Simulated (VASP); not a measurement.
# ZrH (I4/mmm) in VASP: relaxation of cell and atoms with PBE

Aim: the relaxation of cell and atoms of ZrH with PBE.

All numbers are computed with VASP 6.6.1; they aren't measurements. Logs are shortened: lines on timing, memory, paths and dates and some standing lists are left out, and cuts for length are marked.

### Step 1. Starting point

Symmetry: I4/mmm, No. 139, tetragonal system. Conventional cell: a = 3.051 Å, b = 3.051 Å, c = 5.376 Å, α = 90.00°, β = 90.00°, γ = 90.00°. Zr (site symmetry 4/mmm) is surrounded by 4 H at 2.16 Å. H (site symmetry 4/mmm) is surrounded by 4 Zr at 2.16 Å.

The cell was built by a generator and needn't be a form met in nature.

### Step 2. Relaxation of cell and atoms, PBE

The input, INCAR:

```
SYSTEM = ZrH
ALGO = Fast
EDIFF = 1E-4
EDIFFG = -0.08
ENCUT = 520
GGA = PE
IBRION = 2
ISIF = 3
ISMEAR = 0
LASPH = .TRUE.
LCHARG = .FALSE.
LREAL = .FALSE.
LWAVE = .FALSE.
NELM = 60
NSW = 24
PREC = Normal
SIGMA = 0.15
```

The input, KPOINTS:

```
k-points
0
G
  9 9 9
  0 0 0
```

The input, POSCAR:

```
ZrH
1.0
   -1.5254003800      1.5254003800      2.6879865100
    1.5254003800     -1.5254003800      2.6879865100
    1.5254003800      1.5254003800     -2.6879865100
Zr H
1 1
Direct
    0.0000000000      0.0000000000      0.0000000000
    0.5000000000      0.5000000000      0.0000000000
```

Potentials or basis: VASP PAW PBE potentials, release 64 (Zr_sv, H).

Command:

```sh
> cat potpaw_PBE.64/Zr_sv/POTCAR potpaw_PBE.64/H/POTCAR > POTCAR
> mpirun -np 1 vasp_std > vasp.out
```

OUTCAR:

```text
SYSTEM = ZrH
   EDIFF = 1E-4
   EDIFFG = -0.08
   ENCUT = 520
   GGA = PE
   IBRION = 2
   ISIF = 3
   ISMEAR = 0
   LASPH = .TRUE.
   LREAL = .FALSE.
   NELM = 60
   NSW = 24
   PREC = Normal

 ion  position               nearest neighbor table
   1  0.000  0.000  0.000-   2 2.16   2 2.16   2 2.16   2 2.16
   2  0.500  0.500  0.000-   1 2.16   1 2.16   1 2.16   1 2.16

  LATTYP: Found a body centered tetragonal cell.
 ALAT       =     3.0508007600
 C/A-ratio  =     1.7621514622

  Lattice vectors:

 A1 = (  -1.5254003800,   1.5254003800,   2.6879865100)
 A2 = (   1.5254003800,  -1.5254003800,   2.6879865100)
 A3 = (   1.5254003800,   1.5254003800,  -2.6879865100)

Analysis of symmetry for initial positions (statically):
=====================================================================
 Subroutine PRICEL returns:
 Original cell was already a primitive cell.

 Routine SETGRP: Setting up the symmetry group for a
 body centered tetragonal supercell.

 Subroutine GETGRP returns: Found 16 space group operations
 (whereof 16 operations were pure point group operations)
 out of a pool of 16 trial point group operations.

The static configuration has the point symmetry D_4h.

Analysis of symmetry for dynamics (positions and initial velocities):
=====================================================================
 Subroutine PRICEL returns:
 Original cell was already a primitive cell.

 Routine SETGRP: Setting up the symmetry group for a
 body centered tetragonal supercell.

 Subroutine GETGRP returns: Found 16 space group operations
 (whereof 16 operations were pure point group operations)
 out of a pool of 16 trial point group operations.

The dynamic configuration has the point symmetry D_4h.

 Subroutine INISYM returns: Found 16 space group operations
 (whereof 16 operations are pure point group operations),
 and found     1 'primitive' translations

----------------------------------------------------------------------------------------

                                     Primitive cell

  volume of cell :      25.0181

  direct lattice vectors                    reciprocal lattice vectors
    -1.525400380  1.525400380  2.687986510     0.000000000  0.327782795  0.186012838
     1.525400380 -1.525400380  2.687986510     0.327782795  0.000000000  0.186012838
     1.525400380  1.525400380 -2.687986510     0.327782795  0.327782795  0.000000000

  length of vectors
     3.446587315  3.446587315  3.446587315     0.376885044  0.376885044  0.463554874

  position of ions in fractional coordinates (direct lattice)
     0.000000000  0.000000000  0.000000000
     0.500000000  0.500000000  0.000000000

  ion indices of the primitive-cell ions
   primitive index   ion index
                 1           1
                 2           2

----------------------------------------------------------------------------------------

 KPOINTS: k-points

Automatic generation of k-mesh.
 Grid dimensions read from file:
 generate k-points for:    9    9    9

 Generating k-lattice:

  Cartesian coordinates                     Fractional coordinates (reciprocal lattice)
     0.000000000  0.036420311  0.020668093     0.111111111  0.000000000 -0.000000000
     0.036420311  0.000000000  0.020668093     0.000000000  0.111111111 -0.000000000
     0.036420311  0.036420311  0.000000000     0.000000000  0.000000000  0.111111111

  Length of vectors
     0.041876116  0.041876116  0.051506097

  Shift w.r.t. Gamma in fractional coordinates (k-lattice)
     0.000000000  0.000000000  0.000000000

 Subroutine IBZKPT returns following result:
 ===========================================

 Found     75 irreducible k-points:

 Following reciprocal coordinates:
            Coordinates               Weight
  0.000000  0.000000  0.000000      1.000000
  0.111111 -0.000000  0.000000      8.000000
  0.222222  0.000000 -0.000000      8.000000
  0.333333 -0.000000  0.000000      8.000000
  0.444444  0.000000 -0.000000      8.000000
  0.111111  0.111111  0.000000      8.000000
[... 16 lines left out ...]
 -0.333333  0.333333  0.000000      4.000000
  0.444444  0.444444 -0.000000      8.000000
 [... further k-points ...]
   k-points           NKPTS =     75   k-points in BZ     NKDIM =     75   number of bands    NBANDS=     10
   number of dos      NEDOS =    301   number of ions     NIONS =      2
   total plane-waves  NPLWV =   8000
   dimension x,y,z NGX =    20 NGY =   20 NGZ =   20
   dimension x,y,z NGXF=    40 NGYF=   40 NGZF=   40
   ions per type =               1   1
   NGX,Y,Z   is equivalent  to a cutoff of   9.65,  9.65,  9.65 a.u.
   NGXF,Y,Z  is equivalent  to a cutoff of  19.29, 19.29, 19.29 a.u.
 SYSTEM =  ZrH
   PREC   = normal    normal or accurate (medium, high low for compatibility)
   ISTART =      0    job   : 0-new  1-cont  2-samecut
   ICHARG =      2    charge: 1-file 2-atom 10-const
   ISPIN  =      1    spin polarized calculation?
   LNONCOLLINEAR =      F non collinear calculations
   LSORBIT =      F    spin-orbit coupling
   LASPH  =      T    aspherical Exc in radial PAW
   ENCUT  =  520.0 eV  38.22 Ry    6.18 a.u.   6.41  6.41  6.41*2*pi/ulx,y,z
   NELM   =     60;   NELMIN=  2; NELMDL= -5     # of ELM steps
   EDIFF  = 0.1E-03   stopping-criterion for ELM
   LREAL  =      F    real-space projection
   EDIFFG = -.8E-01   stopping-criterion for IOM
   NSW    =     24    number of steps for IOM
   IBRION =      2    ionic relax: 0-MD 1-quasi-New 2-CG
   NFREE  =      1    steps in history (QN), initial steepest desc. (CG)
   ISIF   =      3    stress and relaxation
   ISYM   =      2    0-nonsym 1-usesym 2-fastsym
   POTIM  = 0.5000    time-step for ionic-motion
   TEBEG  =    0.0;   TEEND  =   0.0 temperature during run
   PSTRESS=    0.0 pullay stress
   NELECT =      13.0000    total number of electrons
   NUPDOWN=      -1.0000    fix difference up-down
   EMIN   =  10.00;   EMAX   =-10.00  energy-range for DOS
   EFERMI =   0.00;   METHOD = LEGACY
   ISMEAR =     0;   SIGMA  =   0.15  broadening in eV -4-tet -1-fermi 0-gaus
   EFERMI_NEDOS =   21; number of points for ismear=-14 and -15
   IALGO  =     68    algorithm
   IMIX   =      4    mixing-type and parameters
     AMIX     =   0.40;   BMIX     =  1.00
     AMIX_MAG =   1.60;   BMIX_MAG =  1.00
  volume/ion in A,a.u.               =      12.51        84.42
  Fermi-wavevector in a.u.,A,eV,Ry     =   1.316147  2.487157 23.568591  1.732243
  Thomas-Fermi vector in A             =   2.446279
   LORBIT       =      0    0 simple, 1 ext, 2 COOP (PROOUT), +10 PAW based schemes
   GGA     = PE    functional components
   LHFCALC =     F    Hartree Fock is set to
   AEXX    =    0.0000 exact exchange contribution
   IVDW    =     0    specifies the selected vdW correction
   LEPSILON=     F    determine dielectric tensor
   LRPA    =     F    only Hartree local field effects (RPA)
 conjugate gradient relaxation of ions
 non-spin polarized calculation
 RMM-DIIS sequential band-by-band and
 Gauss-broadening in eV      SIGMA  =   0.15
  energy-cutoff  :      520.00
  volume of cell :       25.02
 maximum number of plane-waves:       690
   NGX = 13   NGY = 13   NGZ = 13

--------------------------------------- Ionic step        1  -------------------------------------------

 number of electron      12.9999998 magnetization

 Free energy of the ion-electron system (eV)
  ---------------------------------------------------
  ext. energy  EPLUGINS =         0.00000000
  ---------------------------------------------------
  free energy    TOTEN  =       -12.53225300 eV

  energy without entropy =      -12.51494758  energy(sigma->0) =      -12.52360029

------------------------ aborting loop because EDIFF is reached ----------------------------------------

  FORCE on cell =-STRESS in cart. coord.  units (eV):
  Direction    XX          YY          ZZ          XY          YZ          ZX
  --------------------------------------------------------------------------------------
  -------------------------------------------------------------------------------------
  Total       -0.1597912     -0.1597912     -0.8060247      0.0000000      0.0000000     -0.0000000
  in kB      -10.2331366    -10.2331366    -51.6183544      0.0000000      0.0000000     -0.0000000
  external PRESSURE =     -24.0282092 kB  Pullay stress =       0.0000000 kB
[... 89 lines left out ...]
  FREE ENERGIE OF THE ION-ELECTRON SYSTEM (eV)
  ---------------------------------------------------
  free  energy   TOTEN  =       -12.5416967442 eV

  energy  without entropy=      -12.5231926629  energy(sigma->0) =      -12.53244470

[... ionic steps 4 to 7 ...]

--------------------------------------- Ionic step        8  -------------------------------------------

 number of electron      13.0000001 magnetization

------------------------ aborting loop because EDIFF is reached ----------------------------------------

  FORCE on cell =-STRESS in cart. coord.  units (eV):
  Direction    XX          YY          ZZ          XY          YZ          ZX
  --------------------------------------------------------------------------------------
  -------------------------------------------------------------------------------------
  Total        0.3364030      0.3364030      0.3138492      0.0000000      0.0000000      0.0000000
  in kB       22.5963515     22.5963515     21.0814058      0.0000000      0.0000000      0.0000000
  external PRESSURE =      22.0913696 kB  Pullay stress =       0.0000000 kB
[... 57 lines left out ...]
  energy  without entropy=      -12.5366470636  energy(sigma->0) =      -12.54557910

--------------------------------------- Ionic step       10  -------------------------------------------

 number of electron      12.9999999 magnetization

 Free energy of the ion-electron system (eV)
  ---------------------------------------------------
  ext. energy  EPLUGINS =         0.00000000
  ---------------------------------------------------
  free energy    TOTEN  =       -12.56272798 eV

  energy without entropy =      -12.54419864  energy(sigma->0) =      -12.55346331

 E-fermi :   9.2630     XC(G=0): -11.4224

 val. band max:        9.2512931471   @ k =  -0.1111   0.3333   0.1111
 cond. band min:       9.2639829917   @ k =   0.3333   0.1111   0.1111
 fundamental gap:      0.0126898446
 Fermi energy:         9.2629955170

 k-point     1 :       0.0000    0.0000    0.0000
  band No.  band energies     occupation
      1     -39.5227      2.00000
      2     -17.1156      2.00000
      3     -17.1155      2.00000
      4     -17.1154      2.00000
      5       0.7030      2.00000
      6       9.7786      0.00000
      7      10.1425      0.00000
      8      10.1425      0.00000
      9      11.9520      0.00000
     10      12.4589      0.00000
[... 287 lines left out ...]
 k-point    24 :       0.4444    0.4444   -0.0000
  band No.  band energies     occupation
      1     -39.3524      2.00000
      2     -17.9085      2.00000
      3     -17.5037      2.00000
      4     -17.4147      2.00000
      5       2.4763      2.00000
      6       7.1122      2.00000
      7      10.9469      0.00000
      8      13.2199      0.00000
      9      14.3954      0.00000
     10      15.3841      0.00000

 [... further k-points ...]

------------------------ aborting loop because EDIFF is reached ----------------------------------------

  FORCE on cell =-STRESS in cart. coord.  units (eV):
  Direction    XX          YY          ZZ          XY          YZ          ZX
  --------------------------------------------------------------------------------------
  -------------------------------------------------------------------------------------
  Total        0.0144408      0.0144408     -0.0274186      0.0000000      0.0000000      0.0000000
  in kB        0.9546363      0.9546363     -1.8125559      0.0000000      0.0000000      0.0000000
  external PRESSURE =       0.0322389 kB  Pullay stress =       0.0000000 kB
[... 17 lines left out ...]
  FREE ENERGIE OF THE ION-ELECTRON SYSTEM (eV)
  ---------------------------------------------------
  free  energy   TOTEN  =       -12.5627279822 eV

  energy  without entropy=      -12.5441986370  energy(sigma->0) =      -12.55346331

 reached required accuracy - stopping structural energy minimisation
```

Run time: 32 s. Hardware: 1 thread of Intel Xeon 6975P-C (Granite Rapids), shared host; peak memory 0.14 GiB.

What came out:

- Free energy: -12.5627 eV
- Relaxed volume: 12.12 Å³/atom
- Relaxed cell: a = 3.268 Å, b = 3.268 Å, c = 3.268 Å, α = 121.13°, β = 121.13°, γ = 88.05°
- Space group after relaxing (to 0.05 Å): I4/mmm (No. 139)
- Energy gained by relaxing: 15.2 meV/atom
- Ionic steps: 10
- Pressure after relaxing: 0.0 GPa
- Band gap on the k mesh: none (metal or under the smearing width)

Stress tensor (GPa, compression positive):
```
 0.10  0.00  0.00
 0.00  0.10  0.00
 0.00  0.00 -0.18
```

Step by step:
| step | energy change (eV) | largest force (eV/Å) | pressure (GPa) | volume (Å³) |
| --- | --- | --- | --- | --- |
| 1 | 0.0000 | 0.0000 | -2.40 | 25.02 |
| 2 | -0.0110 | 0.0000 | 0.16 | 24.34 |
| 3 | -0.0094 | 0.0000 | 3.23 | 23.70 |
| 4 | -0.0119 | 0.0000 | 1.74 | 24.06 |
| 5 | -0.0192 | 0.0000 | 1.36 | 24.05 |
| 6 | -0.0217 | 0.0000 | 1.26 | 24.04 |
| 7 | -0.0263 | 0.0000 | 1.29 | 24.00 |
| 8 | -0.0276 | 0.0000 | 2.21 | 23.85 |
| 9 | -0.0223 | 0.0000 | -2.98 | 25.00 |
| 10 | -0.0305 | 0.0000 | 0.00 | 24.24 |

Final structure:
```
Zr H
1.0
    -1.60581    1.60581    2.34971
     1.60581   -1.60581    2.34971
     1.60581    1.60581   -2.34971
Zr H
1 1
Cartesian
  0.0000 0.0000 0.0000
  0.0000 0.0000 2.3497
```

Caveat: the relaxation stopped at a loose force limit of 0.08 eV/Å, so its end isn't a converged minimum.
